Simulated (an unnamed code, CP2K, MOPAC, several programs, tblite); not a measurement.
Energy against volume for an ordered 4-atom cell of In2BiP on the zincblende lattice (R3m), at fixed shape and fractional coordinates, computed by several methods (PBE and r2SCAN, where shown, with plane waves in the unnamed code); the cell shown is that of r2SCAN. With free coordinates or axes held, a curve is too stiff, and on another method's shape its minimum isn't the method's own volume. The symmetry is R3m (No. 160, trigonal); a = 4.462 Å, c = 22.098 Å in the conventional setting, 31.75 Å³ an atom. Around P lie 4 In at 2.56–2.67 Å; around Bi lie 4 In at 2.84–2.92 Å; around In lie 3 P at 2.67 Å and 1 Bi at 2.92 Å; around In lie 1 P at 2.56 Å and 3 Bi at 2.84 Å. Simulation only: spin-unpolarised, and no claim that this is the phase found in nature. Energies count from each curve's lowest point; fits are third-order Birch-Murnaghan.

```
P Bi In
1.0
     2.23093    1.28803    7.36602
    -2.23093    1.28803    7.36602
     0.00000   -2.57606    7.36602
P Bi In
1 1 2
Direct
  0.99896 0.99896 0.99896
  0.50201 0.50201 0.50201
  0.63417 0.63417 0.63417
  0.11486 0.11486 0.11486
```

Task: PBE/DZVP (CP2K), on the shape of the cell shown, gives

| V (Å³/atom) | E (meV/atom) |
| --- | --- |
| 27.939 | 144.27 |
| 29.844 | 50.49 |
| 31.749 | 7.26 |
| 33.654 | 0.00 |
| 35.559 | 18.38 |

What equilibrium volume and bulk modulus follow?

Result: V₀ = 33.15 Å³ an atom and B₀ = 41 GPa.

light PBE (260 eV, its own mesh), on the shape of the cell shown:
```tsv
V (Å³/atom)	E (meV/atom)
29.209	81.30
30.479	40.72
31.749	7.01
33.019	0.00
34.289	6.58
35.559	11.43
```
The points scatter about a smooth fit, as a low cutoff and a light mesh can make them, so no fit is quoted.

PM7 (MOPAC), on the shape of the cell shown, as a cluster of 108 atoms at the zone centre:
```csv
V (Å³/atom),E (meV/atom)
27.939,1168.57
29.844,670.87
31.749,336.80
33.654,125.15
35.559,0.00
```
The lowest point is an end point, so the minimum isn't bracketed.

GFN2-xTB (tblite), on the shape of the cell shown, as a cluster of 108 atoms at the zone centre:
```csv
V (Å³/atom),E (meV/atom)
27.939,182.44
29.844,70.26
31.749,15.39
33.654,0.00
35.559,11.33
```
V₀ = 33.68 Å³ an atom and B₀ = 39 GPa.

PBE/SZV (CP2K), on the shape of the cell shown:
```csv
V (Å³/atom),E (meV/atom)
27.939,215.74
29.844,92.44
31.749,25.59
33.654,0.00
35.559,4.61
```
V₀ = 34.25 Å³ an atom and B₀ = 41 GPa.

Wall-clock times: PBE single point in the unnamed code (6 runs, 4 atoms), 1.4 to 2.3 s each on 2 threads. They ran on Arm Neoverse V1. Each time covers all that its run computed. The hosts were shared, and the unnamed code was a development build.
